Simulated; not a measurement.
# Ga started on a Zn site and Zn started on an Al site in spinel ZnAl2O4, 56 atoms, charge 0

Wanted: geometry and frontier levels of the defect cell, compared across PBEsol and HSE06.

Method: density functional theory, PAW datasets, plane waves.

### 1 The system as built

56 atoms (1 Ga, 15 Al, 32 O, 8 Zn); a = 8.091 Å, b = 8.091 Å, c = 8.091 Å, α = 90.00°, β = 90.00°, γ = 90.00°. All atoms were shaken off their sites by about 0.02 Å along each axis. Defect site 1: (0.875, 0.375, 0.375). Defect site 2: (0.750, 0.250, 0.000).

Plan of the steps: (2) PBEsol relaxation at the single k point (¼, ¼, ¼), on 8 threads of Intel Xeon 6975P-C; (3) HSE06 single point at the single k point (¼, ¼, ¼), on 8 threads of Intel Xeon 6975P-C.

### 2 PBEsol relaxation in the fixed cell

The input, in.yaml:

```yaml
crystal:
  lattice:
    - [8.090807, 0.000000, 0.000000]
    - [0.000000, 8.090807, 0.000000]
    - [0.000000, 0.000000, 8.090807]
  atoms:
    - { symbol: Ga, position: [0.873160, 0.376724, 0.376535] }
    - { symbol: Al, position: [0.500409, 0.001254, 0.000686] }
    - { symbol: Al, position: [0.748121, 0.995288, 0.249440] }
    - { symbol: Al, position: [0.004707, 0.504722, 0.999840] }
    - { symbol: Al, position: [0.251260, 0.750178, 0.999664] }
    - { symbol: Al, position: [0.999079, 0.003687, 0.500164] }
    - { symbol: Al, position: [0.501637, 0.499412, 0.496590] }
    - { symbol: Al, position: [0.252133, 0.247873, 0.504684] }
    - { symbol: Al, position: [0.252548, 0.501282, 0.251042] }
    - { symbol: Al, position: [0.499626, 0.249134, 0.246328] }
    - { symbol: Al, position: [0.753450, 0.747510, 0.497456] }
    - { symbol: Al, position: [0.252708, 0.996870, 0.743218] }
    - { symbol: Al, position: [0.752281, 0.500975, 0.751754] }
    - { symbol: Al, position: [0.001105, 0.747645, 0.248253] }
    - { symbol: Al, position: [0.999339, 0.249874, 0.754072] }
    - { symbol: Al, position: [0.504371, 0.746904, 0.755049] }
    - { symbol: O, position: [0.514141, 0.015109, 0.236989] }
    - { symbol: O, position: [0.733942, 0.241685, 0.236341] }
    - { symbol: O, position: [0.515408, 0.238734, 0.012221] }
    - { symbol: O, position: [0.740551, 0.013297, 0.012620] }
    - { symbol: O, position: [0.012845, 0.512155, 0.237412] }
    - { symbol: O, position: [0.234564, 0.738485, 0.234688] }
    - { symbol: O, position: [0.010323, 0.736965, 0.010485] }
    - { symbol: O, position: [0.234468, 0.511416, 0.013676] }
    - { symbol: O, position: [0.011779, 0.018167, 0.740117] }
    - { symbol: O, position: [0.236573, 0.230318, 0.739206] }
    - { symbol: O, position: [0.014098, 0.236141, 0.519529] }
    - { symbol: O, position: [0.234386, 0.015495, 0.513461] }
    - { symbol: O, position: [0.259449, 0.260811, 0.267906] }
    - { symbol: O, position: [0.482594, 0.490412, 0.262185] }
    - { symbol: O, position: [0.488186, 0.264605, 0.483331] }
    - { symbol: O, position: [0.265563, 0.486167, 0.481444] }
    - { symbol: O, position: [0.512235, 0.511469, 0.737771] }
    - { symbol: O, position: [0.738346, 0.734546, 0.734246] }
    - { symbol: O, position: [0.514307, 0.737358, 0.511438] }
    - { symbol: O, position: [0.734438, 0.510998, 0.520116] }
    - { symbol: O, position: [0.760049, 0.765880, 0.268143] }
    - { symbol: O, position: [0.985338, 0.987362, 0.262851] }
    - { symbol: O, position: [0.986012, 0.761564, 0.483186] }
    - { symbol: O, position: [0.762876, 0.987780, 0.486116] }
    - { symbol: O, position: [0.761212, 0.263275, 0.763880] }
    - { symbol: O, position: [0.988020, 0.489044, 0.764816] }
    - { symbol: O, position: [0.987057, 0.266299, 0.983786] }
    - { symbol: O, position: [0.766412, 0.486587, 0.985979] }
    - { symbol: O, position: [0.258552, 0.763136, 0.762052] }
    - { symbol: O, position: [0.482778, 0.992087, 0.760290] }
    - { symbol: O, position: [0.488236, 0.762577, 0.988217] }
    - { symbol: O, position: [0.266226, 0.985848, 0.984262] }
    - { symbol: Zn, position: [0.745799, 0.250772, 0.001847] }
    - { symbol: Zn, position: [0.375242, 0.869968, 0.374369] }
    - { symbol: Zn, position: [0.374645, 0.375498, 0.872428] }
    - { symbol: Zn, position: [0.123597, 0.121072, 0.125707] }
    - { symbol: Zn, position: [0.874724, 0.876936, 0.874383] }
    - { symbol: Zn, position: [0.626152, 0.623195, 0.122475] }
    - { symbol: Zn, position: [0.625927, 0.125619, 0.630378] }
    - { symbol: Zn, position: [0.125317, 0.628297, 0.626391] }
  symmetry: { detect: false }
kpoints:
  mp_grid: { grid: [1, 1, 1], shift: [0.25, 0.25, 0.25] }
hamiltonian:
  xc: pbesol
scf:
  occupations: { method: fermi_dirac, width: 0.01 }
relax:
  f_tol: 0.03
  max_steps: 80
  escape_saddle: false
  adjacent_minimum: "off"
output:
  forces: true
  eigenvalues: true
  populations: true
```

The run is started by

```
> dft run in.yaml --threads 8 --pin off --max-ram 13300MiB --runs-dir r --events-out ev --progress --plain
```

After this run come: HSE06 on the final geometry.

Before running it: what results should come out? Wanted: for each run, top filled to lowest empty.

As calculated:

```
             level                  time  top filled to lowest empty (eV)
PBEsol, relaxation  11 s (8 CPU threads)                             4.15
             HSE06  46 s (8 CPU threads)                             6.22
```

| quantity | value |
| --- | --- |
| relaxation | 5 recorded steps, 2.32 eV gained |
| largest shift | 0.20 Å (O41) |

**In words.** The relaxation lowers the energy by 2.32 eV; the largest shift is 0.20 Å (O41). At the same k points, PBEsol gives a spacing 2.07 eV smaller than the 6.22 eV of HSE06. In a defect cell this spacing can involve defect levels, so it need not be the gap.
